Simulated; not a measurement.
**YTe (Pm-3m, relaxed from a PbO start): other levels of theory at one geometry**

An exercise on one series of results from a longer session: the logs are not shown, and one member is left open.

Program: an electronic-structure code. Level of theory: DFT at several levels, plane waves, PAW. These are calculated values, not measurements.

## The starting structure

The structure is cubic, space group Pm-3m (No. 221). The conventional cell has a = 3.784 Å, b = 3.784 Å, c = 3.784 Å, α = 90.00°, β = 90.00°, γ = 90.00°. Y (site symmetry m-3m) is surrounded by 8 Te at 3.28 Å. Te (site symmetry m-3m) has 8 Y at 3.28 Å in its first shell of neighbours.

As a file:

```
Y Te
1.0
     5.35147    0.00000    0.00000
     0.00000    5.35147    0.00000
     0.00000    0.00000    3.78388
Y Te
2 2
Cartesian
  2.6757 0.0000 1.8919
  0.0000 2.6757 1.8919
  0.0000 0.0000 0.0000
  2.6757 2.6757 0.0000
```

This cell comes from an earlier session at PBE: 27.091 Å³/atom at 0.00 GPa, on a 6×6×10 mesh, no gap.

Levels to run: PBE+SOC; r²SCAN; PBEsol; LDA. Hardware: 2 threads of Arm Neoverse V2, shared host.

Set-up of the first run:

The input, input.yaml:

```yaml
crystal:
  lattice:
    - [5.3514736518, 0.0, 0.0]
    - [0.0, 5.3514736518, 0.0]
    - [0.0, 0.0, 3.7838840442]
  atoms:
    - { symbol: "Y", position: [0.5, 0.0, 0.5] }
    - { symbol: "Y", position: [0.0, 0.5, 0.5] }
    - { symbol: Te, position: [0.0, 0.0, 0.0] }
    - { symbol: Te, position: [0.5, 0.5, 0.0] }
basis:
  ecutwfc: 420
  ecutrho_ratio: 4
kpoints:
  mp_grid: { grid: [6, 6, 10] }
hamiltonian:
  xc: pbe
scf:
  occupations: { method: gaussian, width: 0.05 }
output:
  forces: true
  stress: true
  eigenvalues: true
  populations: true
  dos: { projected: true, de: 0.02 }
  write_density: true
  write_potential: true
  elf: true
  volumetric_format: npy
magnetization:
  noncollinear: true
  spin_orbit: true
```

Started as:

```console
dft run input.yaml --threads 2 --pin off --max-ram 2662MiB --backend cpu --events-out ev --progress --plain --runs-dir out
```

Among the steps run: PBE+SOC; r²SCAN; PBEsol; LDA.

One of the session's tables, all rows but one given; the rest of the session is left out.

| level | pressure (GPa) |
| --- | --- |
| PBE | 0.0 |
| LDA | -4.8 |
| PBEsol | ? |
| PBE+SOC | 0.0 |
| r²SCAN | 0.0 |

Q: Estimate the row for PBEsol from the others.

As computed: pressure (GPa): -3.0. In the column «pressure (GPa)» it lies between LDA (-4.8) and PBE (0.0).

The pressure runs from -4.8 GPa (LDA) to 0.0 GPa (r²SCAN); a negative pressure means that level wants a smaller cell, a positive one a larger cell. Total energies of different levels have different zeros and can't be compared.

Limits of these values: Warnings in the runs' records: structure snapped to symmetry.

Wall time of the runs with 4 atoms in the input: PBEsol single point, 5.8 s; LDA single point, 5.8 s; r2SCAN single point, 15 s; PBE single point, 28 s; PBE single point with spin-orbit coupling, 54 s. They ran on 2 threads of Arm Neoverse V2. The times give a sense of scale, and aren't a controlled comparison. The machines were shared with other jobs. The program was a development build.
